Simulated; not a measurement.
BeI2 built on the 3R-MoS2 prototype, relaxed with r2SCAN+rVV10: 6 runs, each a construction of maximally localised Wannier functions. Space group R3m (No. 160), trigonal; conventional cell a = 3.785 Å, c = 21.010 Å, 28.96 Å³ an atom. Around Be lie 6 I at 2.77 Å; around I lie 3 Be at 2.77 Å. All values are calculated for a non-magnetic cell, which may be hypothetical.

```
Be I
1.0
     1.89237    1.09256    7.00322
    -1.89237    1.09256    7.00322
     0.00000   -2.18513    7.00322
Be I
1 2
Direct
  0.00001 0.00001 0.00001
  0.41411 0.41411 0.41411
  0.25255 0.25255 0.25255
```

Windows count from the top of the filled bands; a dash means that no such window was set (without an outer window there is no disentanglement).

| functional | SCF mesh | trial orbitals | functions | mesh | window (eV) | frozen (eV) | Ω total (Å²) | Ω invariant (Å²) | largest spread (Å²) | least projectability | interpolation miss of the model's filled bands (eV, to the nearest computed level) |
| --- | --- | --- | --- | --- | --- | --- | --- | --- | --- | --- | --- |
| PBE | 6×6×6 | I s, I p | 8 | 6×6×6 | – | – | 14.01 | 12.18 | 1.76 | 0.86 | 0.051 |
| PBE | 6×6×6 | I s, I p | 8 | 8×8×8 | – | – | 14.38 | 12.58 | 1.82 | 0.86 | 0.016 |
| PBE | 6×6×6 | I p | 6 | 6×6×6 | – | – | 14.97 | 14.69 | 2.50 | 0.78 | 0.050 |
| r2SCAN | 6×6×6 | I s, I p | 8 | 6×6×6 | – | – | 13.62 | 11.77 | 1.71 | 0.87 | 0.042 |
| HSE06 | 6×6×6 | I s, I p | 8 | 6×6×6 | – | – | 13.56 | 11.72 | 1.71 | 0.87 | – |

Q: Estimate from these rows what the further settings give.
```json
{"functional": "PBE", "SCF mesh": "6×6×6", "trial orbitals": "I s, I p", "functions": "8", "mesh": "4×4×4", "window (eV)": "–", "frozen (eV)": "–"}
```

A:
```
functional  SCF mesh  trial orbitals  functions   mesh  window (eV)  frozen (eV)  Ω total (Å²)  Ω invariant (Å²)  largest spread (Å²)  least projectability  interpolation miss of the model's filled bands (eV, to the nearest computed level)
       PBE     6×6×6        I s, I p          8  4×4×4            –            –         13.11             11.24                 1.66                  0.86                                                                               0.176
```

A dash in the last column means that the miss wasn't evaluated.

For I s, I p with PBE the spread goes 13.11 Å² (4×4×4), 14.01 Å² (6×6×6), 14.38 Å² (8×8×8): finite differences on a coarse mesh understate it.

No spin-orbit coupling is included; it can move band edges with weight on the heavy atoms by tenths of an eV.

Run times: 6 timed runs behind this (inputs of 3 atoms) took 4.6 s to 8.6 min of wall time each (median 6.8 s), on 4 threads of Arm Neoverse V2. Launch command: `dft run input.yaml --threads 4 --pin off --max-ram 3686MiB --backend cpu --events-out ev --progress --plain --runs-dir out`. The hosts were shared, so the times are rough. The program was a development build.
